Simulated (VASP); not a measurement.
# SiC: DFT settings for training a machine-learned force field, 8 variants

SiC, F-43m (no. 216), 32 atoms in the cell. PBE, machine-learned force field (training under varied DFT settings); PAW potentials Si, C (PBE set).

| k mesh | DFT setting moved | Force error on the training data (meV/Å) | Energy error on the training data (meV/atom) | Change of the training forces when computed anew to a tighter threshold (meV/Å) | MD steps with a DFT calculation | MD steps | Time (s) |
|---|---|---|---|---|---|---|---|
| 2 × 2 × 2 | as recommended | 12.6 | 0.063 | 1.25 | 16 | 2000 | 324 |
| 1 × 1 × 1 | Gamma point alone | 18.1 | 0.092 | 1.36 | 25 | 2000 | 180 |
| 4 × 4 × 4 | denser mesh | ? | ? | ? | ? | ? | 1634 |
| 2 × 2 × 2 | wider smearing | 12.5 | 0.062 | 1.26 | 16 | 2000 | 253 |
| 2 × 2 × 2 | narrow smearing | 12.6 | 0.063 | 1.24 | 16 | 2000 | 250 |
| 2 × 2 × 2 | loose EDIFF | 13.7 | 0.104 | 7.47 | 16 | 2000 | 163 |
| 2 × 2 × 2 | no real-space projectors, PREC=Accurate | 10.1 | 0.049 | 0.19 | 18 | 2000 | 399 |
| 2 × 2 × 2 | low cutoff | 11.5 | 0.072 | 1.42 | 16 | 2000 | 141 |

What would be expected in the open row?

Answer: Force error on the training data (meV/Å): 12.6, Energy error on the training data (meV/atom): 0.061, Change of the training forces when computed anew to a tighter threshold (meV/Å): 1.20, MD steps with a DFT calculation: 16, MD steps: 2000.

Limits: Each row's error is against its own DFT data and its own structures: it shows how well they can be learned, not how right they are.

## Input of the first row

INCAR.step1:
```
SYSTEM = SiC
PREC = Normal
ENCUT = 520
EDIFF = 1E-6
ISMEAR = 0
SIGMA = 0.05
ALGO = Normal
LREAL = Auto
LASPH = .TRUE.
NELM = 80
NELMIN = 4
LWAVE = .FALSE.
LCHARG = .FALSE.
GGA = PE
KPAR = 4
NCORE = 2
IBRION = 0
NSW = 2000
POTIM = 1.5
TEBEG = 150
TEEND = 300
ISYM = 0
MDALGO = 3
LANGEVIN_GAMMA = 10 10
ISIF = 2
RANDOM_SEED = 267160 0 0
ML_LMLFF = .TRUE.
ML_MODE = train
NWRITE = 0
ML_MCONF = 600
ML_MB = 1200
```

INCAR.step2:
```
SYSTEM = SiC
ML_LMLFF = .TRUE.
ML_MODE = refit
LWAVE = .FALSE.
LCHARG = .FALSE.
```

INCAR.step3:
```
SYSTEM = SiC
PREC = Normal
ENCUT = 520
EDIFF = 1E-7
ISMEAR = 0
SIGMA = 0.05
ALGO = Normal
LREAL = Auto
LASPH = .TRUE.
NELM = 80
NELMIN = 4
LWAVE = .FALSE.
LCHARG = .FALSE.
GGA = PE
KPAR = 4
NCORE = 2
IBRION = 11
ISIF = 2
NSW = 5
ISYM = 0
```

KPOINTS.step1:
```
k-points
0
Monkhorst-Pack
  2 2 2
```

KPOINTS.step2:
```
k-points
0
Gamma
  1 1 1
```

POSCAR.fr:
```
  0.991251235908    0.245460413409    0.739152449976
  0.006302312986    0.502765694727    0.507396163013
  0.000663465918    0.750137623014    0.245067757673
  0.250410998617    0.002121166705    0.760213354317
  0.002215478313    0.993701622831    0.000421965272
  0.246516947481    0.235391222238    0.491127999554
  0.243602603064    0.496238584202    0.248570071981
  0.496711899516    0.744062987609    0.749369112480
  0.248105473983    0.740193717869    0.006753825403
  0.485532172443    0.990426376547    0.488609484635
  0.502311982550    0.242413469780    0.245516218402
  0.738838467862    0.494388467040    0.742660979349
  0.490259059439    0.485951824665    0.980893188896
  0.764961922376    0.751395918876    0.501483487227
  0.747063407183    0.985314061004    0.241125603268
  0.737112991462    0.237292049762    0.996215496783
  0.741762152100    0.990548782275    0.490117179317
  0.751146470431    0.239350021102    0.251393753843
  0.744955030643    0.494901862803    0.992168632013
  0.015833880849    0.751729662651    0.502359648094
  0.753745876332    0.751766939657    0.760603199945
  0.999155585304    0.994379008193    0.247722080892
  0.998089107689    0.247229098085    0.998916688444
  0.255637117373    0.497180085162    0.501544231889
  0.998144589400    0.505358491351    0.752675185475
  0.243175877999    0.740196159007    0.249146260069
  0.249230514811    0.990671953559    0.003226197264
  0.488166305993    0.238375742490    0.487123250767
  0.247017690205    0.239557206516    0.743176720578
  0.496451203296    0.489428605329    0.246239448999
  0.499517392328    0.742875570109    0.000704109266
  0.494391033095    0.994223434865    0.744145077543

  0.993292856503    0.247823788691    0.743447618332
  0.004855859321    0.500783082239    0.503165701092
  0.000082197222    0.747845647428    0.247268814919
  0.253782828650    0.000066009955    0.756192226968
  0.996485658939    0.994473019273    0.999279976742
  0.249618730343    0.240811709898    0.494446677434
  0.246609880434    0.498262953104    0.252189419893
  0.497805797323    0.741803466024    0.747517079734
  0.250982818498    0.741216032163    0.004062975953
  0.484716816926    0.987687003789    0.488685211977
  0.502667675639    0.243814885916    0.247672013184
  0.739123708457    0.493406074830    0.744212219082
  0.491563105611    0.483603491228    0.983611966785
  0.763343842886    0.752170201348    0.502291930882
  0.748946247351    0.990219939556    0.243653240956
  0.739671844382    0.239456805088    0.993640537540
  0.735623834590    0.983711395702    0.488712290069
  0.753017926347    0.244084873616    0.253845671093
  0.741054214072    0.486425643233    0.993183615641
  0.007206440027    0.747420079377    0.490638771051
  0.752091043078    0.749001533628    0.753497312199
  0.992829850710    0.992584344738    0.238919173940
  0.992444784699    0.240023585509    0.994856196449
  0.254964488232    0.493191795536    0.503629572600
  0.995970743661    0.500580025597    0.754611598730
  0.249169032296    0.746264379261    0.257651937455
  0.256008564380    0.986965691034    0.004099338778
  0.487539765773    0.242427831258    0.485709629951
  0.244359643688    0.244615297684    0.740429767969
  0.499296849186    0.490392585175    0.245042291413
  0.491035387695    0.738607469133    0.990966785375
  0.497444072003    0.994933375610    0.754305317817

  0.994578374307    0.249122507734    0.746434602159
  0.003395288483    0.499277768480    0.500327553291
  0.999413354566    0.745999041236    0.248118207388
  0.255359378328    0.998448612111    0.752913752773
  0.993328178735    0.995089354533    0.998099857737
  0.251019285468    0.243895617768    0.496462242108
  0.248505415804    0.498478850833    0.253836949974
  0.498644839851    0.740427820794    0.746298301916
  0.252312646044    0.741696016044    0.001641387336
  0.485177511510    0.986992305580    0.489571523200
  0.502360524090    0.244636150721    0.248606479657
  0.739472228785    0.492322662210    0.745335270734
  0.492624794735    0.482728158912    0.986392185878
  0.761014132447    0.751850704767    0.502352776414
  0.749633929474    0.993617857847    0.245338133300
  0.741912795120    0.241363413169    0.992428604637
  0.733133241464    0.980942586937    0.489030786025
  0.754346825374    0.246879783230    0.254554452782
  0.740004382769    0.481927892241    0.993992785725
  0.001202349276    0.744818624760    0.484413332236
  0.750084800670    0.746519914465    0.747190973246
  0.990120915595    0.991542694140    0.234994104740
  0.990078002190    0.236949691816    0.992687742957
  0.253427128017    0.490682093511    0.504099865457
  0.994482468843    0.496867201735    0.754999560647
  0.251046745059    0.748165225645    0.260852213598
  0.259352640231    0.986033337507    0.004284242652
  0.488628009999    0.245115074625    0.487275859284
  0.241742261098    0.246949306546    0.738852727222
  0.501412638446    0.492267625508    0.244156527634
  0.486641566525    0.736074290288    0.985689755833
  0.498739036719    0.994546193536    0.759160851812

  0.961112979836    0.221141130262    0.671984121823
  0.961517538138    0.477150295916    0.421164233277
  0.965594734909    0.731807989478    0.177837281907
  0.206524072806    0.968073144230    0.665988466261
  0.961849941812    0.970287849706    0.920334185458
  0.214532648295    0.226688405522    0.417698975622
  0.211992761560    0.468315763545    0.172278585195
  0.467467124433    0.727377777523    0.677719124027
  0.209464700654    0.727444205820    0.925639693866
  0.451319288425    0.967669504356    0.417690381269
  0.453467529690    0.216402873673    0.167378815051
  0.703495764110    0.460045033157    0.666610527083
  0.457569045760    0.477527910541    0.915402219062
  0.700275481718    0.710838358075    0.410548061169
  0.706859359793    0.970111565885    0.174311139436
  0.715257643213    0.209983830272    0.929505802713
  0.704949541231    0.969344037477    0.419370974577
  0.712713068670    0.233565179592    0.193214045917
  0.721056753390    0.474178745050    0.930718180458
  0.954158908042    0.723284453893    0.418029704748
  0.707227989842    0.720831137670    0.676957821677
  0.958927881040    0.977651267111    0.170037492420
  0.965391953791    0.218969234032    0.917599579123
  0.198331803347    0.466630506555    0.407859343983
  0.962992977930    0.469802865707    0.681250914330
  0.205473836983    0.710038659159    0.165419601510
  0.206042670041    0.964725139090    0.912985987148
  0.458262780431    0.218009771833    0.421769838597
  0.217285369264    0.225567444595    0.672389083044
  0.446227542640    0.462724125572    0.166261478454
  0.460720382074    0.725296707304    0.919734831155
  0.451518453534    0.967073486264    0.670011516576
```

POSCAR.step1:
```
SiC
1.0
   -4.358000000000      4.358000000000      4.358000000000
    4.358000000000     -4.358000000000      4.358000000000
    4.358000000000      4.358000000000     -4.358000000000
Si C
16 16
Direct
   -0.010826438396      0.242769896416      0.735362847034
    0.008575628259      0.503649506453      0.510714720770
   -0.000248058178      0.751349920492      0.240793292731
    0.243387609765      0.002763568464      0.763131380120
    0.012410978863     -0.005199973141      0.004417764228
    0.241416322857      0.230068649730      0.487500015820
    0.241730248773      0.490757676923      0.242308669683
    0.495508142061      0.749751816514      0.753375120457
    0.244402239116      0.741509507493      0.008532536487
    0.492056659608     -0.002959284198      0.491481339038
    0.499881629094      0.240862979662      0.241266211432
    0.740058856111      0.495177640559      0.740691159320
    0.492218290406      0.494034810675     -0.016841700192
    0.762989103422      0.747296266989      0.500419546787
    0.744289207723     -0.021336851675      0.238120551930
    0.736612222609      0.236539427021      0.000527920234
    0.754861476598      0.005015452098      0.496632313755
    0.747515391015      0.234301838658      0.246947648622
    0.754187183023      0.507692338661     -0.008066296887
    0.021158666007      0.758330400268      0.520651300615
    0.751611321756      0.751640990347      0.761604008329
    0.006566118191     -0.003211880761      0.258813862467
    0.004047680352      0.255493455880      0.001153575522
    0.250619684763      0.499156535246      0.496439165002
    0.000212094747      0.506875673577      0.744754821424
    0.232903116038      0.732232861384      0.232793046647
    0.240833101785     -0.000027976821      0.004174143483
    0.495637612264      0.234918342886      0.495078772900
    0.245988655360      0.233005144993      0.745469813119
    0.496887813855      0.494714730259      0.247733824981
    0.505657728406      0.746069379664      0.008843594797
    0.485946453726     -0.010078521861      0.728687107407
```

POSCAR.step2:
```
SiC
1.0
   -4.3580000000      4.3580000000      4.3580000000
    4.3580000000     -4.3580000000      4.3580000000
    4.3580000000      4.3580000000     -4.3580000000
Si C
16 16
Direct
    0.0000000000      0.2500000000      0.7500000000
    0.0000000000      0.5000000000      0.5000000000
    0.0000000000      0.7500000000      0.2500000000
    0.2500000000      0.0000000000      0.7500000000
    0.0000000000      0.0000000000      0.0000000000
    0.2500000000      0.2500000000      0.5000000000
    0.2500000000      0.5000000000      0.2500000000
    0.5000000000      0.7500000000      0.7500000000
    0.2500000000      0.7500000000      0.0000000000
    0.5000000000      0.0000000000      0.5000000000
    0.5000000000      0.2500000000      0.2500000000
    0.7500000000      0.5000000000      0.7500000000
    0.5000000000      0.5000000000      0.0000000000
    0.7500000000      0.7500000000      0.5000000000
    0.7500000000      0.0000000000      0.2500000000
    0.7500000000      0.2500000000      0.0000000000
    0.7500000000      0.0000000000      0.5000000000
    0.7500000000      0.2500000000      0.2500000000
    0.7500000000      0.5000000000      0.0000000000
    0.0000000000      0.7500000000      0.5000000000
    0.7500000000      0.7500000000      0.7500000000
    0.0000000000      0.0000000000      0.2500000000
    0.0000000000      0.2500000000      0.0000000000
    0.2500000000      0.5000000000      0.5000000000
    0.0000000000      0.5000000000      0.7500000000
    0.2500000000      0.7500000000      0.2500000000
    0.2500000000      0.0000000000      0.0000000000
    0.5000000000      0.2500000000      0.5000000000
    0.2500000000      0.2500000000      0.7500000000
    0.5000000000      0.5000000000      0.2500000000
    0.5000000000      0.7500000000      0.0000000000
    0.5000000000      0.0000000000      0.7500000000
```

POSCAR.step3:
```
SiC
1.0
   -4.358000000000      4.358000000000      4.358000000000
    4.358000000000     -4.358000000000      4.358000000000
    4.358000000000      4.358000000000     -4.358000000000
Si C
16 16
Direct
    0.989514994421      0.243266840831      0.736271761042
    0.007535877213      0.503671818192      0.510236296518
    0.000421396456      0.751521636535      0.242534925135
    0.246429479805      0.003090802988      0.762382431983
    0.008234407689      0.993812553712      0.002168300495
    0.242908971005      0.231132683299      0.488302140228
    0.241755456633      0.493393560624      0.244706366927
    0.495774898953      0.746681870489      0.751530693247
    0.246001624848      0.740416968765      0.008559958925
    0.488113192559      0.994092311966      0.489981406255
    0.501280497175      0.241370981461      0.242873184392
    0.739081075812      0.494723907388      0.741542047586
    0.490719888714      0.489891647833      0.980837989672
    0.764558599772      0.749299008252      0.500596840214
    0.745201427559      0.981083936058      0.238835746648
    0.735802961176      0.235976416053      0.998528094526
    0.749244663658      0.998907934735      0.493381708491
    0.749060086720      0.235594342656      0.248720638505
    0.750698973625      0.503072129614      0.991822046212
    0.021845111361      0.756287399407      0.514303109678
    0.753324746865      0.752200526985      0.762933548960
    0.004543966767      0.995886136454      0.255283112978
    0.002648998399      0.253691591016      0.001996347666
    0.253793006494      0.499458401158      0.498704290985
    0.999636443252      0.507779940409      0.748754176798
    0.236969495891      0.734946740544      0.239581632937
    0.242722791383      0.995901893437      0.003285273138
    0.491224090263      0.235563687241      0.491131968744
    0.247761111396      0.234723604689      0.745070404162
    0.495517976646      0.491061658064      0.247168767579
    0.505641941150      0.745374232881      0.007625834665
    0.490108221143      0.992397101024      0.734043647523
```

Commands (each step's output is kept before the next begins):
```
cat potpaw_PBE.64/Si/POTCAR potpaw_PBE.64/C/POTCAR > POTCAR
# POSCAR: the crystal's sites, moved at random by about 0.06 A along each axis
cp INCAR.step1 INCAR
cp KPOINTS.step1 KPOINTS
cp POSCAR.step1 POSCAR
mpirun -np 8 vasp_std > vasp.out
cp ML_ABN ../ML_AB.mesh
cp ML_ABN ML_AB
cp INCAR.step2 INCAR
cp KPOINTS.step2 KPOINTS
cp POSCAR.step2 POSCAR
mpirun -np 8 vasp_gam > vasp.out
# POSCAR.fr: 4 further structures after the one in POSCAR, taken evenly from ML_AB
cp INCAR.step3 INCAR
cp KPOINTS.step1 KPOINTS
cp POSCAR.step3 POSCAR
mpirun -np 8 vasp_std < POSCAR.fr > vasp.out
```

Changes of the last row against the first:
```
(steps 1 and 3)
- ENCUT = 520
+ ENCUT = 320
```

VASP 6.6.1 took 324 s on 8 cores (Intel Xeon 6975P-C (Granite Rapids)), a shared host.
